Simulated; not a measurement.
The calculation used an electronic-structure code, DFT PBE, scalar-relativistic, plane waves, PAW. All cells share a 420 eV cutoff and Γ-centred k meshes spaced at most about 0.3 Å⁻¹ (about 0.25 or finer for metals, 2π included). No spin polarisation.

Temperature and zero-point effects are left out.

Two forms of Ti₃Si₈Mo were relaxed alike.

A.

```xyz
12
Lattice="4.5468 0.0000 0.0000 0.0000 4.5468 0.0000 0.0000 0.0000 8.1901" Properties=species:S:1:pos:R:3 pbc="T T T"
Ti    0.0000    2.2734    4.0950
Ti    2.2734    0.0000    4.0950
Ti    2.2734    2.2734    0.0000
Si    0.0000    0.0000    5.4887
Si    0.0000    2.2734    1.3468
Si    2.2734    0.0000    1.3468
Si    2.2734    2.2734    5.5713
Si    0.0000    0.0000    2.7014
Si    0.0000    2.2734    6.8433
Si    2.2734    0.0000    6.8433
Si    2.2734    2.2734    2.6188
Mo    0.0000    0.0000    0.0000
```

B.

```xyz
12
Lattice="3.2011 0.0000 0.0000 0.0000 3.2011 0.0000 0.0000 0.0000 16.5166" Properties=species:S:1:pos:R:3 pbc="T T T"
Ti    0.0000    0.0000    4.1889
Ti    0.0000    0.0000   12.3278
Ti    1.6005    1.6005    0.0000
Si    0.0000    0.0000    6.9266
Si    1.6005    1.6005   10.9137
Si    0.0000    0.0000   15.0684
Si    1.6005    1.6005    2.7326
Si    0.0000    0.0000    9.5900
Si    1.6005    1.6005   13.7840
Si    0.0000    0.0000    1.4482
Si    1.6005    1.6005    5.6029
Mo    1.6005    1.6005    8.2583
```

Question: Which placement of the atoms is lower in energy, and by how much?

Answer: They are level within the accuracy (under 1 meV/atom apart). The two share one framework of sites and differ in which element sits where. A has space group P4/mmm (No. 123), 14.1 Å³/atom and no gap on its mesh; B has space group P4/mmm (No. 123), 14.1 Å³/atom and no gap. Counting Si atoms around Mo and Ti (those within 1.25 times the shortest such distance or 1.15 times the sum of covalent radii), A and B both have Ti 10, Mo 10. In A, around Ti on a site of symmetry mmm lie 10 Si at 2.67–2.75 Å and 4 Ti at 3.22 Å; around Si on a site of symmetry 4mm lie 5 Si at 2.65–2.79 Å, 4 Ti at 2.67 Å, 1 Mo at 2.70 Å and 4 Si at 3.22 Å; around Mo lie 10 Si at 2.64–2.70 Å and 4 Ti at 3.22 Å; 3 more sites not described. In B, Ti on a site of symmetry 4mm has 10 Si at 2.67–2.74 Å and 4 Ti at 3.20 Å; Si on its first site is surrounded by 5 Si at 2.62–2.66 Å, 4 Mo at 2.63 Å, 1 Ti at 2.74 Å and 4 Si at 3.20 Å; Mo is surrounded by 10 Si at 2.63–2.66 Å and 4 Mo at 3.20 Å; 4 more sites not described. Both come from invented guesses.

For metals, differences of a few meV/atom aren't resolved.
